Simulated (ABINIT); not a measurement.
Crystal: AgAu.

```xyz
2
Lattice="2.9180 0.0000 0.0000 0.0000 2.9180 0.0000 0.0000 0.0000 4.1895" Properties=species:S:1:pos:R:3 pbc="T T T"
Ag    0.0000    0.0000    0.0000
Au    1.4590    1.4590    2.0948
```

The cell was built by a generator and needn't be a form met in nature.

* Program: ABINIT 10.8.3 (patched build)
* Task: relaxation of cell and atoms
* Functional: PBE
* Dispersion: D3
* Potentials or basis: JTH PAW PBE v2.0
* Cutoff: 544 eV
* k mesh: 9 × 9 × 6
* Occupations: fermi-dirac, width 0.05 eV
* Spin: no spin polarisation

At the start: pressure -5.1 GPa; volume 17.84 Å³/atom.

Where does the relaxation end?

Over 6 steps the energy falls by 13.6 meV/atom and the volume is 17.05 Å³/atom (-4.4 %); space group P4/mmm (No. 123, to 0.05 Å).

The path:
```tsv
step	energy change (eV)	largest force (eV/Å)	pressure (GPa)	volume (Å³)
1	0.0000	0.0000	-5.10	35.67
2	-0.0150	0.0000	-3.51	35.12
3	-0.0269	0.0000	0.47	33.97
4	-0.0271	0.0000	0.00	34.09
5	-0.0272	0.0000	-0.05	34.10
6	-0.0272	0.0000	-0.02	34.10
```

Final structure:
```
Ag Au
1.0
     2.86420    0.00000    0.00000
     0.00000    2.86420    0.00000
     0.00000    0.00000    4.15662
Ag Au
1 1
Direct
  0.00000 0.00000 0.00000
  0.50000 0.50000 0.50000
```

Caveat: pairwise dispersion overbinds metals, which lowers pressure and volume.

Time and hardware: the PBE+D3 cell relaxation behind this (2 atoms in its input) needed 2.5 min of wall time on one thread of Arm Neoverse V2. Launch command: `abinit run.abi > log 2>&1`. The host was shared with other jobs.
